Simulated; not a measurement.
Computed with DFT PBE, scalar-relativistic, plane waves, PAW. Settings: cutoff 420 eV, Γ-centred meshes spaced at most about 0.3 Å⁻¹, and about 0.25 Å⁻¹ or finer for metals (2π included), Gaussian smearing. No spin polarisation.

These are static total energies at zero pressure.

**Question.** Order these relaxed structures of ScSiS4 by energy, lowest first, with the energy over the lowest of them.
A.

```
Sc Si S
1.0
     0.00000    3.73071    3.73071
     3.73071    0.00000    3.73071
     3.73071    3.73071    0.00000
Sc Si S
1 1 4
Cartesian
  0.0000 0.0000 0.0000
  5.5961 5.5961 5.5961
  2.7924 2.7924 2.7924
  2.7924 4.6690 4.6690
  4.6690 4.6690 2.7924
  4.6690 2.7924 4.6690
```

B.

```
Sc Si S
1.0
     2.46232   -4.49724    0.00000
     2.46232    4.49724    0.00000
     0.00000    0.00000    5.00335
Sc Si S
1 1 4
Cartesian
  0.0000 0.0000 0.0000
  2.4623 0.0000 2.5017
  2.4623 -1.2395 0.0000
  2.4623 3.4362 2.5017
  2.4623 -3.4362 2.5017
  2.4623 1.2395 0.0000
```

C.

```
Sc Si S
1.0
     3.40758    0.00000    0.00000
     0.00000    3.40758    0.00000
     0.00000    0.00000   11.02002
Sc Si S
1 1 4
Direct
  0.50000 0.50000 0.50000
  0.00000 0.00000 0.00000
  0.00000 0.00000 0.62187
  0.50000 0.50000 0.09618
  0.50000 0.50000 0.90382
  0.00000 0.00000 0.37813
```

**Answer.** C (0 meV/atom), B (10 meV/atom), A (865 meV/atom). Forms: C P4/mmm; B Cmmm; A F-43m. Counting S atoms around Sc and Si (those within 1.25 times the shortest such distance or 1.15 times the sum of covalent radii, 1.27 where that leaves under three; a plus sign parts nearer from farther groups; the shortest distance is added where it exceeds 1.18 times the sum of covalent radii): C has Sc 8, Si 8 from 2.6 Å; B has Sc 8+2, Si 8 from 2.7 Å; A has Sc 12, Si 12 from 3.1 Å. C holds S–S pairs (shortest 2.12 Å); B holds S–S pairs (shortest 2.12 Å) (bonds between like non-metal atoms; other contacts aren't counted). All come from invented guesses. The lowest form computed isn't among them: it has space group P4mm (No. 99), 28.5 Å³/atom and lies 57 meV/atom below the best shown.

For metals, differences of a few meV/atom aren't resolved. Weakly bound directions are ill-defined at this level, which has no dispersion term (P4/mmm), and this can change margins and order among such cells. In P4/mmm, Cmmm, F-43m an odd number of electrons in the primitive cell allows no gap without spin; a larger cell or a magnetic state could open one. A magnetic state wasn't ruled out in cells without spin, among them P4/mmm, Cmmm, F-43m. Cells relaxed within their symmetry can be saddle points. Some candidate types were left out of the draw beforehand, so a known form may be missing.
